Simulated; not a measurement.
The calculation used DFT PBE, scalar-relativistic, plane waves, PAW. All cells share a 420 eV cutoff and Γ-centred k meshes spaced at most about 0.3 Å⁻¹ (2π included). No spin polarisation in the final relaxations.

All energies are static (0 K, no zero-point motion).

Two relaxed structures of YF3:

1.

```
Y F
1.0
     0.00000    6.06979    5.61385
     2.11545    0.00000    5.61385
     2.11545    6.06979    0.00000
Y F
2 6
Cartesian
  2.1155 6.0698 11.1833
  1.0577 3.0349 2.7625
  2.1155 6.0698 6.1650
  1.2600 1.1993 3.9387
  1.9132 10.3039 6.7456
  2.3177 1.8356 6.7456
  0.8555 4.8705 3.9387
  3.1732 9.1047 8.9720
```

2.

```
Y F
1.0
    -4.25565    4.25565    2.19082
     4.25565   -4.25565    2.19082
     4.25565    4.25565   -2.19082
Y F
2 6
Direct
  0.00000 0.00000 0.00000
  0.75000 0.25000 0.50000
  0.50000 0.50000 0.00000
  0.87500 0.62500 0.75000
  0.87500 0.12500 0.25000
  0.87500 0.12500 0.75000
  0.37500 0.12500 0.25000
  0.25000 0.75000 0.50000
```

Question: Which would you expect to be lower, and how large is the difference?

Answer: Cell 1 is lower, by 7 meV/atom. Cell 1 has space group Fdd2 (No. 43), 18.0 Å³/atom and a gap of 6.84 eV on its mesh; cell 2 has space group I4_1/amd (No. 141), 19.8 Å³/atom and a gap of 6.60 eV. Counting F atoms around Y (those within 1.25 times the shortest such distance or 1.15 times the sum of covalent radii), cell 1 and cell 2 both have Y 6. The denser one is the lower, and pressure would at first widen the difference. Both come from invented guesses. The part of the Crystallography Open Database at hand lists YF3 in space groups No. 62, 221; no cell shown has one of them.

Kohn–Sham gaps at this level usually fall short of measured ones. Cells relaxed within their symmetry can be saddle points. The Fdd2 cell of YF3 came from shaking the I4_1/amd one.

Time and hardware: of two of the runs behind this (PBE cell relaxation; inputs of 8 atoms), the shorter needed 6.5 s of wall time and the longer 20 s, on 4 threads of Arm Neoverse V2. Launch command: `dft run input.yaml --threads 4 --pin off --max-ram 8192MiB --backend cpu --events-out ev --progress --plain --runs-dir out`. The hosts were shared, so the times are rough. The program was a development build.
